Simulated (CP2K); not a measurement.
The system is PtS.

```
Pt S
1.0
     3.77249    0.00000    0.00000
     1.88624    3.26707    0.00000
     1.88624    1.08902    3.08022
Pt S
1 1
Cartesian
  3.7725 2.1780 1.5401
  0.0000 0.0000 0.0000
```

The cell comes from a database or a generator and needn't be the stable form of this composition.

Base run:

```yaml
Program: CP2K 2026.2
Functional: BLYP
Potentials_or_basis: POTENTIAL_UZH Pt GTH-PBE-q18, S GTH-PBE-q6; TZVP-MOLOPT-PBE-GTH basis
Density_cutoff: 9184 eV
k_mesh: 9 × 9 × 9
Occupations: fermi-dirac, width 0.05 eV
Spin: no spin polarisation
```

Its results: band gap on the k mesh none (metal or under the smearing width); pressure -8.2 GPa.

Question: The run is repeated on the same cell with these changes: functional from BLYP to PBEsol. What comes out?

Answer: Band gap on the k mesh none (metal or under the smearing width); pressure -21.3 GPa.

PBEsol binds more tightly than BLYP, so the same cell stands under less pressure.

Caveats: the potentials were made for another functional, which shifts forces and pressure; the basis of atomic orbitals isn't converged, which shifts pressures, moduli and gaps; spin-orbit coupling is left out, which moves the levels of the heavy elements (some runs).

Wall time of the runs with 2 atoms in the input: BLYP single point, 30 s; PBEsol band structure, 31 s. They ran on one thread of Arm Neoverse V1. Launch command of the longer: `OMP_NUM_THREADS=1 cp2k.psmp -i pts_bands.inp -o pts_bands.out`. This isn't a like-for-like benchmark. The hosts were shared with other jobs.
